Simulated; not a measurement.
Theory: DFT PBE, scalar-relativistic, plane waves, PAW. All cells share a 420 eV cutoff and Γ-centred k meshes spaced at most about 0.3 Å⁻¹ (about 0.25 or finer for metals, 2π included). No spin polarisation.

Temperature and zero-point effects are left out.

Question: Which of these relaxed structures of Cs2H is the lowest in energy?
1.

```cif
data_structure
_symmetry_space_group_name_H-M 'I4/mmm'
_symmetry_Int_Tables_number 139
_cell_length_a 7.5092
_cell_length_b 7.5092
_cell_length_c 10.6927
_cell_angle_alpha 90.000
_cell_angle_beta 90.000
_cell_angle_gamma 90.000
_cell_volume 602.94
loop_
_atom_site_label
_atom_site_type_symbol
_atom_site_symmetry_multiplicity
_atom_site_Wyckoff_symbol
_atom_site_fract_x
_atom_site_fract_y
_atom_site_fract_z
_atom_site_occupancy
Cs1 Cs 4 e 0.50000 0.50000 0.25376 1
H1 H 2 a 0.00000 0.00000 0.00000 1
```

2.

```cif
data_structure
_symmetry_space_group_name_H-M 'P6_3/mmc'
_symmetry_Int_Tables_number 194
_cell_length_a 4.6895
_cell_length_b 4.6895
_cell_length_c 17.3919
_cell_angle_alpha 90.000
_cell_angle_beta 90.000
_cell_angle_gamma 120.000
_cell_volume 331.23
loop_
_atom_site_label
_atom_site_type_symbol
_atom_site_symmetry_multiplicity
_atom_site_Wyckoff_symbol
_atom_site_fract_x
_atom_site_fract_y
_atom_site_fract_z
_atom_site_occupancy
Cs1 Cs 4 f 0.33333 0.66667 0.36215 1
H1 H 2 b 0.00000 0.00000 0.25000 1
```

Answer: 2. The other, cell 1, lies 218 meV/atom higher. Forms: cell 2 P6_3/mmc; cell 1 I4/mmm. Counting H atoms around Cs (those within 1.25 times the shortest such distance or 1.15 times the sum of covalent radii): cell 2 has Cs 3; cell 1 has Cs 1. Both come from invented guesses.

With hydrogen, zero-point motion can shift such differences by 10 meV/atom or more. Cells relaxed within their symmetry can be saddle points. Some candidate types were left out of the draw beforehand, so a known form may be missing.
